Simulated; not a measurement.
Theory: DFT PBE, scalar-relativistic, plane waves, PAW. Settings: cutoff 420 eV, Γ-centred meshes spaced at most about 0.3 Å⁻¹, and about 0.25 Å⁻¹ or finer for metals (2π included), Gaussian smearing. No spin polarisation in the final relaxations.

All energies are static (0 K, no zero-point motion).

Compare these two cells of Al, each relaxed at this level.

A.

```xyz
1
Lattice="2.7218 0.0000 0.0000 0.0000 2.7218 0.0000 0.0000 0.0000 2.7218" Properties=species:S:1:pos:R:3 pbc="T T T"
Al    0.0000    0.0000    0.0000
```

B.

```xyz
1
Lattice="-1.7387 1.7387 1.4071 1.7387 -1.7387 1.4071 1.7387 1.7387 -1.4071" Properties=species:S:1:pos:R:3 pbc="T T T"
Al    0.0000    0.0000    1.4071
```

Question: Which would you expect to be lower, and how large is the difference?

Answer: B is lower, by 298 meV/atom. A has the simple cubic type, space group Pm-3m (No. 221), 20.2 Å³/atom and no gap on its mesh; B has space group I4/mmm (No. 139), 17.0 Å³/atom and no gap. Counting all near atoms (those within 1.25 times the shortest distance at each site; a plus sign parts nearer from farther groups), A has Al 6 and B has Al 10+4. The denser one is the lower, and pressure would at first widen the difference. Both come from invented guesses. A third cell relaxed alike, in P6_3/mmc, lies 42 meV/atom below the lower of the two; the I4/mmm cell fell into it when its atoms were moved at random. The part of the Crystallography Open Database at hand lists Al in space groups No. 225, 229; no cell shown has one of them.

Cells relaxed within their symmetry can be saddle points; a later kick test found a lower structure for Al I4/mmm.

Run times: 3 of the runs behind this (PBE cell relaxation) took 8.6 s to 5.1 min of wall time each, on one thread of Arm Neoverse V1. Launch command: `dft run input.yaml --threads 1 --pin off --max-ram 2560MiB --backend cpu --events-out ev --progress --plain --runs-dir out`. The hosts were shared with other jobs. The program was a development build.
